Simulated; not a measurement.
# NbIr (P4/mmm): further runs

The runs below take NbIr through relaxation of the atoms, with PBE.

Everything below comes from runs of the program. Logs are shortened: lines on timing, memory, paths and dates and some standing lists are left out, and cuts for length are marked.

## 1. The cell of the first run

Symmetry: P4/mmm, No. 123, tetragonal system. The conventional cell has a = 3.210 Å, b = 3.210 Å, c = 3.242 Å, α = 90.00°, β = 90.00°, γ = 90.00°. Nb (site symmetry 4/mmm) has 8 Ir at 2.79 Å as nearest neighbours. Around Ir (site symmetry 4/mmm) lie 8 Nb at 2.79 Å.

The cell was built by a generator and needn't be a form met in nature.

## 2. Relaxation of the atoms, PBE (strained by +1 %)

input.yaml reads:

```yaml
crystal:
  lattice:
    - [3.2420293, 0.0, 0.0]
    - [0.0, 3.20993, 0.0]
    - [0.0, 0.0, 3.20993]
  atoms:
    - { symbol: Nb, position: [0.5, 0.5, 0.5] }
    - { symbol: Ir, position: [0.0, 0.0, 0.0] }
hamiltonian:
  xc: pbe
  pseudopotentials: { kind: paw }
kpoints:
  mp_grid: { grid: [8, 8, 8] }
scf:
  occupations: { method: fermi_dirac, width: 0.05 }
output:
  forces: true
  stress: true
  eigenvalues: true
relax:
  f_tol: 0.01
  max_steps: 40
```

Potentials or basis: built-in PAW.

Launch:

```bash
dft run input.yaml --threads 2 --pin off --max-ram 5632MiB --backend cpu --events-out ev --progress --plain --runs-dir out
```

Log:

```text
Warning: output.stress: scf.convergence.dr2_threshold = 1e-7 eV (the SCF's general default) is looser than the 2e-10 eV advised for a printed stress (1e-10 eV for each atom of the cell: 2). What an SCF threshold leaves in a stress goes as its square root, and in the free energy as the threshold itself, and one threshold admits the most on a small cell: of the crystals measured, under no hybrid functional and no lock of the moments, on runs that ended without the residual-converged pass, on stresses that held no estimate of that error, the worst erred by over 100 MPa in a component at 1e-7 eV an atom and by under 5 at 1e-10. Every solve of this run answers to scf.convergence.dr2_threshold, and the tensor of one is reported: a single SCF on the reported geometry and on this run's grids (its basis.xc_grid and basis.ecutrho_ratio typed), with scf.convergence.dr2_threshold at 2e-10 eV or tighter, prints it and tightens no other solve. Else set scf.convergence.dr2_threshold to 2e-10 eV or tighter. The threshold is an SCF's pass mark: one that does not reach it within its budget of iterations ends unconverged, or closes short of it on a stop that the run arms, and scf.convergence.dr2_threshold's page says what that costs each kind of run
Warning: RAYON_NUM_THREADS=2 ignored (pool sized by the plan → 2); use --threads N
Engine: dft, x86_64-unknown-linux-gnu
Pseudopotentials: kind: paw
Pseudopotential: Nb, paw, valence charge 13, recommended cutoff 420 eV (normal), Nb.paw
Pseudopotential: Ir, paw, valence charge 17, recommended cutoff 420 eV (normal), Ir.paw
Functional definition: PBE
  parameter kappa = 0.804
  parameter beta = 0.06672455060314922
  exchange = pbe_x(kappa = kappa, mu = beta*pi^2/3)
  correlation = pbe_c(beta = beta)
Crystal: 2 atoms, lattice volume = 33.405 Å³
Basis set: ecut = 420 eV, 643 PW (Γ), exchange–correlation on 48×48×48 points (8 copies of the dense FFT grid, shifted against one another)
Bands: 19, of which v1, the nominal top of the filled ones, is band 15 counted from 1 (14 counted from 0)
Symmetry: 16 space group operations
Space group: P4/mmm (ITA 123), of the structure as read, at distance tolerance 3.2e-5 Å
k-points: 75 of 512
Non-local potential: Nb, projectors of the file, l = 0: 3, l = 1: 2, l = 2: 2, l = 3: 1
Non-local potential: Ir, projectors of the file, l = 0: 3, l = 1: 2, l = 2: 2, l = 3: 1
PAW form: soft (Blöchl's): semilocal exchange-correlation on the pseudo side does not see the compensation charge
PAW one-centre angular grid: Nb, 590 points (default); XC on 64 Gauss nodes
PAW one-centre angular grid: Ir, 590 points (default); XC on 64 Gauss nodes
Initial density: superposition of atomic densities (neutral atoms: chi_scale 0, normalization atom), corrected by the library's trained network
Initial wavefunctions: pseudopotential atomic-orbital guess
Functional: x = pbe(κ = 0.804, μ = 0.2195149727645171), c = pbe(β = 0.06672455060314922)
SCF iter   1: F=—  HF=-16488.013209 eV  |F-HF|=—  |Δ(HF+E_count)|=         —  Δρ=4.65e-3  dr2=6.09e-3  ethr=1.77e-3  ⟨swp⟩=4.5  Hψ=5745  notcnv=0
preconditioner: auto → none  [metal: Δε(μ)=0.017 eV  Ē_g=5.161 eV  σ=0.050 eV  W_gap=0.09  n_scr=6 (ndim 8)  ℏωp=24.0 eV  f_vac=0.000  D(μ)=3.62/eV (n_scr^D=56)  sad-step TF]
SCF iter   2: F=—  HF=-16488.014617 eV  |F-HF|=—  |Δ(HF+E_count)|=   1.41e-3  Δρ=2.98e-3  dr2=3.91e-3  ethr=2.03e-5  ⟨swp⟩=2.0  Hψ=2342  notcnv=0
SCF iter   3: F=—  HF=-16488.014268 eV  |F-HF|=—  |Δ(HF+E_count)|=   3.49e-4  Δρ=5.67e-4  dr2=8.86e-5  ethr=1.30e-5  ⟨swp⟩=1.4  Hψ=1483  notcnv=0
SCF iter   4: F=—  HF=-16488.014265 eV  |F-HF|=—  |Δ(HF+E_count)|=   3.68e-6  Δρ=1.88e-4  dr2=1.06e-5  ethr=2.95e-7  ⟨swp⟩=2.3  Hψ=2158  notcnv=0
SCF iter   5: F=—  HF=-16488.014261 eV  |F-HF|=—  |Δ(HF+E_count)|=   3.32e-6  Δρ=2.69e-5  dr2=1.79e-7  ethr=3.54e-8  ⟨swp⟩=2.9  Hψ=2688  notcnv=0
SCF iter   6: F=-16488.014261 eV  HF=-16488.014261 eV  |F-HF|=1.90e-9  |Δ(HF+E_count)|=   1.99e-8  Δρ=7.66e-6  dr2=1.14e-8  ethr=3.33e-10  ⟨swp⟩=4.0  Hψ=4564  notcnv=0
SCF 1 converged in 6 iterations: F = -16488.014261 eV  dr2 = 1.14e-8
relax step   1: F+E_penalty+E_count = -16488.01426133 eV  Δ(F+E_penalty+E_count) = +0.000e0 eV  max|allowed force component| = 4.142e-30 eV/Å  Δτ_max = 0.0000 Å  (6 SCF iters, accepted)
SCF converged after 6 iterations
Free energy (F): -16488.014261 eV
Harris-Foulkes:  -16488.014261 eV  (|F-HF|=1.90e-9)
Internal energy: -16487.984823 eV  (E = F + TS)
E sigma→0 (E₀):  -16487.999542 eV
Entropy (-TS):   -0.029439 eV (-14.719 meV/atom)
Fermi energy:    20.888449 eV
--- Per-component energies (eV) ---
  E_band       = -202.874939
  E_kinetic    = 1015.004973
  E_local      = -1957.627374  (includes V_loc(G=0)·N_el)
  E_nonlocal   = 191.914158
  E_hartree    = 699.638785
  E_xc         = -442.940060
  E_vxc        = -512.233346  (∫ρ·V_xc dr)
  E_paw        = -12296.512064  (= ΣΔE_a)
  E_vpaw       = -339.213041  (= ΣTr[D̂ρ^β])
  E_aug_tail   = 0.000068  (compensation charges beyond the density's cutoff)
  E_ewald      = -3697.463310
  E_smearing   = -0.029439  (= −TS)
  E_closure    = 0.000000  (closes the sum)
  Σ components = -16488.014261   (vs F -16488.014261, Δ=0.00e0)
--- Forces (eV/Å), atoms counted from 1 ---
  atom   1  Nb     0.00000000     0.00000000     0.00000000
  atom   2  Ir     0.00000000     0.00000000     0.00000000
  max |Σ_I F_I| component: 1.06e-29 eV/Å
--- Stress (GPa, compression-positive) ---
       -0.694552       0.000000       0.000000
        0.000000      -2.972055       0.000000
        0.000000       0.000000      -2.972055
  P = ⅓ Tr σ = -2.2129 GPa (-22.129 kbar)
--- Band table (eV; the first three rows and the last of 75) ---
  k-point 0: bands = ["-71.4694", "-34.7207", "-28.3370", "-28.3370", "-28.3344", "-10.6294", "-10.6065", "-10.6065", "12.2058", "14.9842", "14.9982", "18.1926", "18.1926", "18.2752", "21.5620", "21.6883", "24.1426", "24.1572", "24.1572"]
  k-point 1: bands = ["-71.4692", "-34.7176", "-28.3451", "-28.3360", "-28.3333", "-10.6604", "-10.6277", "-10.6046", "12.5349", "15.1454", "15.2442", "18.1621", "18.2418", "18.3010", "21.2878", "21.7344", "23.2760", "23.3082", "23.9325"]
  k-point 2: bands = ["-71.4685", "-34.7104", "-28.3644", "-28.3334", "-28.3307", "-10.7885", "-10.6235", "-10.6002", "13.4472", "15.6002", "15.8626", "18.1177", "18.1888", "18.5964", "20.3793", "21.8934", "21.9499", "21.9656", "23.3681"]
  k-point 74: bands = ["-71.4642", "-34.6434", "-28.3917", "-28.3917", "-28.3808", "-10.8892", "-10.8892", "-10.8805", "16.9100", "16.9626", "16.9626", "17.8404", "17.8796", "17.8796", "20.3605", "20.4160", "24.0140", "24.1020", "24.4568"]
--- Relaxed structure (1 steps of the walk, 1 accepted, 0 SCFs on fresh bases) ---
  F+E_penalty+E_count = -16488.01426133 eV   max|allowed force component| = 4.142e-30 eV/Å
  atoms:
    - { symbol: Nb, position: [0.5, 0.5, 0.5] }
    - { symbol: Ir, position: [0.0, 0.0, 0.0] }
```

Run time: 0.91 s. Hardware: 2 threads of Intel Xeon 6975P-C (Granite Rapids), shared host; peak memory 0.39 GiB.

What came out:

- Free energy: -16488.0143 eV
- Pressure after relaxing: -2.2 GPa
- Band gap on the k mesh: none (metal or under the smearing width)

Final structure:
```
Nb Ir
1.0
     3.24203    0.00000    0.00000
     0.00000    3.20993    0.00000
     0.00000    0.00000    3.20993
Nb Ir
1 1
Direct
  0.50000 0.50000 0.50000
  0.00000 0.00000 0.00000
```

Levels at points of the mesh, in eV from the Fermi level:
```csv
k point,band 13,band 14,band 15,band 16,band 17,band 18
"(0.00, 0.00, 0.00)",-2.70,-2.61,0.67,0.80,3.25,3.27
"(0.00, 0.00, -0.50)",-2.68,-2.20,-1.74,-0.44,-0.33,0.10
"(0.00, -0.50, -0.50)",-0.55,-0.41,0.55,0.55,1.33,3.09
"(-0.50, 0.00, 0.00)",-2.65,-2.23,-1.70,-0.32,-0.32,-0.05
"(-0.50, 0.00, -0.50)",-0.64,-0.49,0.46,0.50,1.19,3.01
"(-0.50, -0.50, -0.50)",-3.01,-3.01,-0.53,-0.47,3.13,3.21
```

Caveat: the relaxation stopped at its first step, so nothing moved; the thresholds are loose for stress. The run has no spin-orbit coupling, so splittings on Ir are missing.

## 3. Relaxation of the atoms, PBE (strained by +2 %)

input.yaml, as its differences from that of step 2:

```diff
@@ -2,3 +2,3 @@
   lattice:
-    - [3.2420293, 0.0, 0.0]
+    - [3.2741286, 0.0, 0.0]
     - [0.0, 3.20993, 0.0]
```

Potentials or basis: built-in PAW.

Launch:

```bash
dft run input.yaml --threads 2 --pin off --max-ram 5632MiB --backend cpu --events-out ev --progress --plain --runs-dir out
```

Run time: 0.82 s. Hardware: 2 threads of Intel Xeon 6975P-C (Granite Rapids), shared host; peak memory 0.38 GiB.

Results (log left out):

* Free energy: -16488.0118 eV
* Pressure after relaxing: -4.5 GPa
* Band gap on the k mesh: none (metal or under the smearing width)

Stress tensor (GPa, compression positive):
```
-1.75  0.00  0.00
 0.00 -5.86  0.00
 0.00  0.00 -5.86
```

Final structure:
```
CELL_PARAMETERS angstrom
3.27413 0.00000 0.00000
0.00000 3.20993 0.00000
0.00000 0.00000 3.20993
ATOMIC_POSITIONS crystal
Nb 0.50000 0.50000 0.50000
Ir 0.00000 0.00000 0.00000
```

Levels at points of the mesh, in eV from the Fermi level:
```
              k point  band 12  band 13  band 14  band 15  band 16  band 17  band 18  band 19
   (0.00, 0.00, 0.00)    -2.68    -2.68    -2.52     0.61     0.85     3.20     3.23     3.23
  (0.00, 0.00, -0.50)    -2.73    -2.63    -2.14    -1.72    -0.50    -0.28     0.15     1.54
 (0.00, -0.50, -0.50)    -4.33    -0.51    -0.32     0.59     0.59     1.41     3.10     3.64
  (-0.50, 0.00, 0.00)    -2.58    -2.58    -2.21    -1.65    -0.25    -0.25    -0.15     1.66
 (-0.50, 0.00, -0.50)    -4.12    -0.71    -0.46     0.42     0.49     1.13     2.96     3.60
(-0.50, -0.50, -0.50)    -3.03    -2.95    -2.95    -0.55    -0.44     3.04     3.22     3.54
```

Caveat: the relaxation stopped at its first step, so nothing moved; the thresholds are loose for stress.

## 4. Relaxation of the atoms, PBE (strained by +4 %)

input.yaml, as its differences from that of step 3:

```diff
@@ -2,3 +2,3 @@
   lattice:
-    - [3.2741286, 0.0, 0.0]
+    - [3.3383272, 0.0, 0.0]
     - [0.0, 3.20993, 0.0]
```

Launch:

```bash
dft run input.yaml --threads 2 --pin off --max-ram 5632MiB --backend cpu --events-out ev --progress --plain --runs-dir out
```

It took 0.83 s on 2 threads of Intel Xeon 6975P-C (Granite Rapids), shared host; peak memory 0.39 GiB.

The run converged. Its results:

```
Free energy             : -16488.0000 eV
Pressure after relaxing : -8.7 GPa
Band gap on the k mesh  : none (metal or under the smearing width)
```

Stress tensor (GPa, compression positive):
```
 -3.92   0.00   0.00
  0.00 -11.14   0.00
  0.00   0.00 -11.14
```

Final structure:
```
CELL_PARAMETERS angstrom
3.33833 0.00000 0.00000
0.00000 3.20993 0.00000
0.00000 0.00000 3.20993
ATOMIC_POSITIONS crystal
Nb 0.50000 0.50000 0.50000
Ir 0.00000 0.00000 0.00000
```

Levels at points of the mesh, in eV from the Fermi level:
| k point | band 11 | band 12 | band 13 | band 14 | band 15 | band 16 | band 17 | band 18 | band 19 |
| --- | --- | --- | --- | --- | --- | --- | --- | --- | --- |
| (0.00, 0.00, 0.00) | -5.61 | -2.64 | -2.64 | -2.34 | 0.48 | 0.95 | 3.11 | 3.17 | 3.17 |
| (0.00, 0.00, -0.50) | -3.93 | -2.73 | -2.54 | -2.03 | -1.68 | -0.60 | -0.20 | 0.23 | 1.50 |
| (0.00, -0.50, -0.50) | -4.32 | -4.32 | -0.43 | -0.16 | 0.66 | 0.66 | 1.56 | 3.13 | 3.56 |
| (-0.50, 0.00, 0.00) | -4.09 | -2.44 | -2.44 | -2.16 | -1.55 | -0.33 | -0.14 | -0.14 | 1.71 |
| (-0.50, 0.00, -0.50) | -3.98 | -3.92 | -0.85 | -0.38 | 0.34 | 0.48 | 1.00 | 2.87 | 3.47 |
| (-0.50, -0.50, -0.50) | -3.75 | -2.98 | -2.84 | -2.84 | -0.59 | -0.38 | 2.88 | 3.23 | 3.49 |

Caveat: the relaxation stopped at its first step, so nothing moved; the thresholds are loose for stress.

## 5. The runs side by side

```tsv
cell	gap on the mesh (eV)	pressure (GPa)
atoms relaxed from: strained by +1 %	none	-2.2
atoms relaxed from: strained by +2 %	none	-4.5
atoms relaxed from: strained by +4 %	none	-8.7
```

Alike in all rows: task relaxation of the atoms; level PBE; potentials or basis built-in PAW; no spin polarisation; k mesh 8 × 8 × 8; cutoff (eV) 420; smearing fermi-dirac 0.05 eV.

Caveats: the relaxation stopped at its first step, so nothing moved; the thresholds are loose for stress.

Total energies depend on the potentials used, so only differences within one code and one set of settings carry meaning.
